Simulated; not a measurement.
**TeO2, before and after**

Recipe of this trial structure of TeO2: random cell by space group and Wyckoff sites (I4mm, No. 107). The dimensions are guesses.

POSCAR.start

```
Te O
1.0
    -2.05523    2.05523    3.05633
     2.05523   -2.05523    3.05633
     2.05523    2.05523   -3.05633
Te O
1 2
Direct
  0.95559 0.95559 0.00000
  0.35800 0.85800 0.50000
  0.85800 0.35800 0.50000
```

All numbers below come from an electronic-structure code, DFT PBE, scalar-relativistic, plane waves, PAW. Cutoff 420 eV, Gaussian smearing, Γ-centred meshes. Cell and atoms relax first on a coarse mesh and then on a converged one. In between, the cell is made exact in the group found at 0.06 Å. The steps can't lower the symmetry of their start. No spin polarisation.

POSCAR.end

```
Te O
1.0
    -1.85890    1.85890    3.14402
     1.85890   -1.85890    3.14402
     1.85890    1.85890   -3.14402
Te O
1 2
Direct
  0.98449 0.98449 0.00000
  0.34355 0.84355 0.50000
  0.84355 0.34355 0.50000
```

The symmetry stays I4mm (No. 107). The volume per atom shrinks by 15.8 %, from 17.2 to 14.5 Å³. The shortest distance goes from 2.14 Å (Te–O) to 2.06 Å (Te–O). The ratio c/a of the conventional cell changes by a factor of 1.14. The energy falls by about 0.25 eV/atom (the start's value is from the coarse mesh).

```yaml
Volume_per_atom: 14.5 Å³
Density: 6.1 g/cm³
Energy_over_the_elements: −0.719 eV/atom
Gap_on_the_10×10×10_mesh_of_the_3-atom_cell: 0.69 eV
```

Energies over the elements count from the elements' standard structures at the same level (O₂ as a molecule), with no fitted energy shifts. A negative formation energy is needed for stability but isn't enough: competing phases decide.

The last run used Gaussian smearing of 0.02 eV. No dispersion correction is applied, so the spacing and binding between layers, chains or molecules are poorly described. Spin–orbit coupling, which can matter for Te, is left out. The reference form of Te is held partly by dispersion forces, which this level lacks. A structure relaxed within its symmetry needn't be a true minimum. In all, the 3 runs took 24 s on 1 thread of AMD EPYC 9R45 96-Core Processor (Zen 5), with other jobs on the host.
